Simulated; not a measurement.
**In$_{4}$O (C2/m)**

Computed with DFT PBE, scalar-relativistic, plane waves, PAW.

Plane waves to 420 eV, a k mesh through Γ of 8×8×8 on the computed 5-atom cell and Gaussian smearing (0.10 eV); no spin polarisation.

The structure is relaxed at this level of theory with its symmetry kept, and needn't be the ground state of this composition.

```
In O
1.0
     3.18679   -3.91703    0.00688
     3.18679    3.91703    0.00688
    -0.93171    0.00000    5.22738
In O
4 1
Direct
  0.67413 0.67413 0.84333
  0.32587 0.32587 0.15667
  0.18991 0.81009 0.50000
  0.81009 0.18991 0.50000
  0.00000 0.00000 0.00000
```

```json
{
  "Space group": "C2/m (No. 12)",
  "Volume per atom": "26.11 Å³",
  "Formation energy from the elements' standard states (uncorrected)": "-0.202 eV/atom",
  "Kohn–Sham band gap": "none (metal)",
  "Density of states at the Fermi level": "2.3 states/eV per cell",
  "Orbital (Löwdin) character within 0.5 eV of the Fermi level": "In 5p 68 %, In 5s 16 %, O 2p 12 %",
  "Bader charge by site (e)": "In (2 in the cell) 0.45, In (2 in the cell) 0.15, O (1 in the cell) -1.21"
}
```

Another cell of In4O relaxed alike, in I-43m, lies 99 meV/atom lower, so this cell isn't the stable form at this level.

The cell was found from a structure generator's guess, not taken from experiment. Löwdin shares on free-atom orbitals overweight diffuse shells.

Wall time of the runs with 5 atoms in the input, where recorded: PBE single point, 3.9 min; PBE cell relaxation (2 runs), 1.7 to 8.3 min each. They ran on one thread of Intel Xeon at 2.5 GHz (Skylake/Cascade Lake). Launch command: `dft run input.yaml --threads 1 --pin off --max-ram 2560MiB --backend cpu --events-out ev --progress --plain --runs-dir out`. This isn't a like-for-like benchmark. The hosts were shared, and the program was a development build.
